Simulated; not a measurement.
# Li2O under compression: one row to predict

The cell was reached from a generator's guess, though it ends in a space group that the part of the Crystallography Open Database at hand lists for this formula.

Method: DFT PBE, scalar-relativistic, plane waves, PAW. Plane waves to 420 eV, an 8×8×8 mesh through Γ for the 3-atom cell and 0.02 eV Gaussian smearing; no spin polarisation.

```cif
data_structure
_symmetry_space_group_name_H-M 'P 1'
_symmetry_Int_Tables_number 1
_cell_length_a 3.2711
_cell_length_b 3.2711
_cell_length_c 3.2711
_cell_angle_alpha 60.000
_cell_angle_beta 60.000
_cell_angle_gamma 60.000
_cell_volume 24.75
loop_
_atom_site_label
_atom_site_type_symbol
_atom_site_fract_x
_atom_site_fract_y
_atom_site_fract_z
_atom_site_occupancy
Li1 Li 0.75000 0.75000 0.75000 1
Li2 Li 0.25000 0.25000 0.25000 1
O1 O 0.00000 0.00000 0.00000 1
```

The cell was set to several volumes, with shape and atoms relaxed at each where symmetry leaves them free. Pressure is positive in compression, and energies count from the lowest row.

```tsv
row	V (Å³/atom)	P (GPa)	ΔE (meV/atom)	gap on mesh (eV)
1	7.260	12.99	36.2	5.23
2	7.507	?	?	?
3	7.755	5.54	8.1	5.10
4	8.002	2.57	1.9	5.04
5	8.250	0.01	0.0	4.98
6	8.497	-2.21	1.7	4.92
7	8.745	-4.13	6.7	4.82
8	9.075	-6.30	17.5	4.57
```

Question: Find B = −V·ΔP/ΔV from rows 4 and 6 and from rows 1 and 3, and from the two its slope B′ and its value B0 at zero pressure.

Answer: Rows 4 and 6 give −(8.002 + 8.497)/2 × (-2.21 − (2.57))/(8.497 − 8.002) = 79.7 GPa at a mean pressure of 0.18 GPa. Rows 1 and 3 give −(7.260 + 7.755)/2 × (5.54 − (12.99))/(7.755 − 7.260) = 113.0 GPa at a mean pressure of 9.27 GPa. So B′ = (113.0 − 79.7)/(9.27 − (0.18)) = 3.66 and B0 = 79.7 − 3.66 × (0.18) = 79.0 GPa. A third-order Birch–Murnaghan fit to all the energies gives B0 = 79.5 GPa and B′ = 3.9.

Question: Estimate the pressure and energy of row 2.

Answer: From row 5, V0 = 8.250 × (1 + (0.01)/79.0) = 8.251 Å³/atom. Murnaghan's form P = (B0/B′)·[(V0/V)^B′ − 1] gives (79.0/3.66) × [(8.251/7.507)^3.66 − 1] = 8.92 GPa; the computed pressure is 8.98 GPa, so the estimate is off by -0.06 GPa. The work of compression from row 3, with the mean of the two pressures, gives ΔE = 8.1 + (8.92 + 5.54)/2 × (7.755 − 7.507)/160.2 × 1000 = 19.3 meV/atom (1 eV/Å³ = 160.2 GPa); the computed value is 19.3 meV/atom.

Question: Fit the gap against pressure through the other rows and estimate it at the computed pressure of row 2.

Answer: Over the 7 rows the mean pressure is 1.2100 GPa and the mean gap is 4.951 eV. The sums of products of deviations are S_xx = 257.4 and S_xy = 7.685, so the slope is 7.685/257.4 = 0.02986 (r = 0.92, rms misfit 0.08 eV). At 8.98 GPa the line gives 4.951 + (0.02986) × (8.98 − 1.2100) = 5.18 eV. The computed value is 5.17 eV, so the line is off by +0.01 eV, no more than the largest miss among the fitted rows (0.16 eV). The rows follow a line poorly: the gap bends, or the lowest transition changes along the series.

Kohn–Sham gaps at this level usually fall short of measured ones. All volumes keep the k mesh of the relaxed cell. A later test with randomly moved atoms came back to the same energy, though modes that don't fit the test's cell weren't probed.

Wall-clock times with 3 atoms in the input, where recorded: PBE single point (7 runs), 0.53 to 0.69 s each; PBE cell relaxation (2 runs), 2.3 to 15 s each. They ran on one thread of Arm Neoverse V2. Launch command: `dft run input.yaml --threads 1 --pin off --max-ram 2560MiB --backend cpu --events-out ev --progress --plain --runs-dir out`. The times give a sense of scale, and aren't a controlled comparison. The hosts were shared with other jobs. The program was a development build.
